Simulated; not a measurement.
Method: DFT PBE, scalar-relativistic, plane waves, PAW. All cells share a 420 eV cutoff and Γ-centred k meshes spaced about 0.3 Å⁻¹ or finer (0.25 for metals, 2π included). Collinear spin where magnetic atoms keep a moment.

Relaxed structures of FeCu₂Te₃, with energies over the first row. Coordination counts Te atoms around Cu and Fe (those within 1.25 times the shortest such distance or 1.15 times the sum of covalent radii; a plus sign parts nearer from farther groups; a slash parts the counts of unlike sites).

```tsv
#	form	sites	V (Å³/atom)	coordination	ΔE (meV/atom)	moments
1	P-6m2	Fe 1e; Cu 2i; Te 2g, 1c	25.2	Fe 3, Cu 3	0	ferromagnetic moments up to 2.8 μB
2	P4mm	Fe 1b; Cu 1a, 1b; Te 1a, 1a, 1b	26.1	Fe 5, Cu 4/5	13	ferromagnetic moments up to 2.8 μB
3	P6/mmm	Fe 1b; Cu 2c; Te 1a, 2d	20.8	Fe 2+6, Cu 2+3	126	ferromagnetic moments up to 2.8 μB
```

A further structure, relaxed alike (ferromagnetic moments up to 2.9 μB):

```
Fe Cu Te
1.0
     4.10579    0.00000    0.00000
    -2.05290    3.55572    0.00000
     0.00000    0.00000    8.98321
Fe Cu Te
1 2 3
Direct
  0.00000 0.00000 0.00000
  0.33333 0.66667 0.09023
  0.66667 0.33333 0.90977
  0.33333 0.66667 0.77048
  0.66667 0.33333 0.22952
  0.00000 0.00000 0.50000
```

Question: Where does it fall in the ranking, and at what energy?

Answer: It falls between rows 2 and 3, 45 meV/atom above row 1, with space group P-3m1 (No. 164) and 21.9 Å³/atom. Counting Te atoms around Cu and Fe, this cell has Fe 6, Cu 4 and row 1 has Fe 3, Cu 3. Row 1 holds Te–Te pairs (shortest 2.86 Å); in this cell the shortest Te–Te distance is 3.39 Å, near bonding range too. Fe is surrounded by 6 Cu at 2.51 Å and 6 Te at 3.14 Å; Cu is surrounded by 3 Fe at 2.51 Å, 3 Te at 2.68 Å, 3 Cu at 2.87 Å and 1 Te at 2.87 Å; around Te on a site of symmetry 3m lie 3 Cu at 2.68 Å, 1 Cu at 2.87 Å, 3 Fe at 3.14 Å and 3 Te at 3.39 Å; around Te on a site of symmetry -3m lie 6 Te at 3.39 Å.

Even the lowest cell shown lies +0.17 eV/atom against the elements' standard structures at this level. For metals, differences of a few meV/atom aren't resolved. Weakly bound directions are ill-defined at this level, which has no dispersion term (P4mm), and this can change margins and order among such cells. These runs have no spin–orbit coupling, which can matter for Te. The magnetic state reached may not be the lowest. Cells relaxed within their symmetry can be saddle points. Some types were kept out of the candidates beforehand, so the set may lack a known form.

Run times: 4 of the runs behind this (PBE cell relaxation; inputs of 6 atoms) took 2 to 11 min of wall time each, on 1 to 4 threads of Arm Neoverse V1. Launch command of the longest: `dft run input.yaml --threads 1 --pin off --max-ram 2560MiB --backend cpu --events-out ev --progress --plain --runs-dir out`. The hosts were shared with other jobs. The program was a development build.
